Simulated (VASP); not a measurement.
# Settings for Pb: energy difference of two geometries

Pb, Fm-3m (no. 225), 1 atom in the cell. AM05, energy difference of two geometries; PAW potentials Pb_d (PBE set). VASP 6.6.1.

Wanted: energy difference within 0.5 meV/atom.

What the run is for: energy difference; Second geometry: volume scaled by 1.04.

The series start from Plane-wave cutoff (eV): 310; Smearing width (eV): 0.1; k-point mesh: 13 × 13 × 13; Precision mode (PREC): Accurate; Electronic threshold (eV): 1e-6; Aspherical gradient terms in the spheres (LASPH): yes; Electronic algorithm: ALGO=Normal. Each series keeps the choices made before it, and each single choice may use up half of a tolerance. Times cover all steps of a run.

## Plane-wave cutoff (eV)

| Plane-wave cutoff (eV) | Energy difference (meV/atom) | Time (s) |
|---|---|---|
| 190 | 16.68 | 7.3 |
| 240 | 7.75 | 9.5 |
| 280 | 7.89 | 11 |
| 310 | 7.97 | 12 |
| 360 | 7.80 | 17 |
| 420 | 7.73 | 17 |
| 500 | 7.72 | 30 |
| 620 (reference) | 7.69 | 33 |

## Smearing width (eV)

| Smearing width (eV) | Energy difference (meV/atom) | Time (s) |
|---|---|---|
| 0.4 | 7.22 | 18 |
| 0.3 | 7.25 | 18 |
| 0.2 | 7.20 | 18 |
| 0.15 | 7.38 | 17 |
| 0.1 | 7.80 | 17 |
| 0.05 (reference) | 8.22 | 17 |

These runs use the 13 × 13 × 13 mesh, and narrower widths need denser meshes.

## k-point mesh

| k-point mesh | Energy difference (meV/atom) | Time (s) |
|---|---|---|
| 4 × 4 × 4 | 12.39 | 5.5 |
| 5 × 5 × 5 | 11.27 | 5.9 |
| 7 × 7 × 7 | 3.60 | 6.8 |
| 8 × 8 × 8 | 6.09 | 8.6 |
| 10 × 10 × 10 | 9.31 | 12 |
| 13 × 13 × 13 | 8.22 | 17 |
| 15 × 15 × 15 | 7.02 | 23 |
| 18 × 18 × 18 (reference) | 7.19 | 36 |

## Precision mode (PREC)

| Precision mode (PREC) | Energy difference (meV/atom) | Time (s) |
|---|---|---|
| SingleN | 6.28 | 11 |
| Normal | 7.02 | 12 |
| Accurate (reference) | 7.02 | 23 |

## Electronic threshold (eV)

| Electronic threshold (eV) | Energy difference (meV/atom) | Time (s) |
|---|---|---|
| 0.001 | 7.02 | 9.3 |
| 0.0001 | 7.02 | 9.3 |
| 1e-5 | 7.02 | 10 |
| 1e-6 | 7.02 | 12 |
| 1e-7 | 7.02 | 12 |
| 1e-8 (reference) | 7.02 | 14 |

## Aspherical gradient terms in the spheres (LASPH)

| Aspherical gradient terms in the spheres (LASPH) | Energy difference (meV/atom) | Time (s) |
|---|---|---|
| no | 7.02 | 7.5 |
| yes (reference) | 7.02 | 9.3 |

## Electronic algorithm

| Electronic algorithm | Energy difference (meV/atom) | Time (s) |
|---|---|---|
| ALGO=Normal | 7.02 | 7.5 |
| ALGO=Fast | 7.02 | 7.6 |
| ALGO=VeryFast | 7.02 | 11 |
| ALGO=All ISEARCH=1 | 7.02 | 8.4 |
| ALGO=All ISEARCH=0 | 7.02 | 8.5 |
| ALGO=Damped TIME=0.4 | 7.02 | 8.8 |
| ALGO=Damped TIME=0.1 | 7.03 | 10 |
| ALGO=Old Fast | 7.02 | 7.8 |

## Question

The rows run from the loosest to the tightest (no order: electronic algorithm). For each series: choose the loosest value from which every tighter one stays within half of the tolerance; where there is no order, keep the first row unless others stay within half of the tolerance and take at least 30 % less time, and then take the fastest.

## Answer

- Plane-wave cutoff (eV): 360
- Smearing width (eV): 0.05, the tightest run, since the next looser one is off by more than half of the tolerance (convergence isn't shown beyond it)
- k-point mesh: 15 × 15 × 15
- Precision mode (PREC): Normal
- Electronic threshold (eV): 0.001
- Aspherical gradient terms in the spheres (LASPH): no
- Electronic algorithm: ALGO=Normal

## All choices together

| Input | Energy difference (meV/atom) | Time (s) |
|---|---|---|
| the program's defaults (naive) | 10.11 | 1.8 |
| chosen settings | 7.02 | 7.5 |
| reference settings throughout | 7.08 | 79 |

The chosen settings stay within the tolerance of the reference run, but the reference itself isn't shown to be converged in: Smearing width (eV).

## The input

INCAR:
```
SYSTEM = Pb
GGA = AM ; ISMEAR = 1
SIGMA = 0.05 ; LWAVE = .FALSE.
LCHARG = .FALSE. ; ISIF = 2
PREC = Normal ; LASPH = .FALSE.
LREAL = .FALSE. ; ALGO = Normal
EDIFF = 0.001 ; NELM = 120
GGA_COMPAT = .FALSE. ; ENCUT = 360
```

KPOINTS:
```
Automatic mesh
0
Gamma
  15 15 15
  0 0 0
```

POSCAR.step1:
```
Pb
1.0
    0.0000000000      2.4750200000      2.4750200000
    2.4750200000      0.0000000000      2.4750200000
    2.4750200000      2.4750200000      0.0000000000
Pb
1
Direct
    0.0000000000      0.0000000000      0.0000000000
```

POSCAR.step2:
```
Pb
1.0
    0.0000000000      2.5075897876      2.5075897876
    2.5075897876      0.0000000000      2.5075897876
    2.5075897876      2.5075897876      0.0000000000
Pb
1
Direct
    0.0000000000      0.0000000000      0.0000000000
```

Commands (each step's output is kept before the next begins):
```
cat potpaw_PBE.64/Pb_d/POTCAR > POTCAR
cp POSCAR.step1 POSCAR
mpirun -np 1 vasp_std > vasp.out
cp POSCAR.step2 POSCAR
mpirun -np 1 vasp_std > vasp.out
```

The chosen input took VASP 6.6.1 7.5 s on 1 core (AMD EPYC 9R45 (Zen 5)), a shared host.

## An input that fails: one k point for a small cell

It runs to its end, but against the unchanged starting input it is off by 352.73 meV/atom in the energy difference.

k mesh: 13 × 13 × 13 becomes 1 × 1 × 1.

Changes against the starting input:
```
(all steps)
- NELM = 120
+ NELM = 78
```
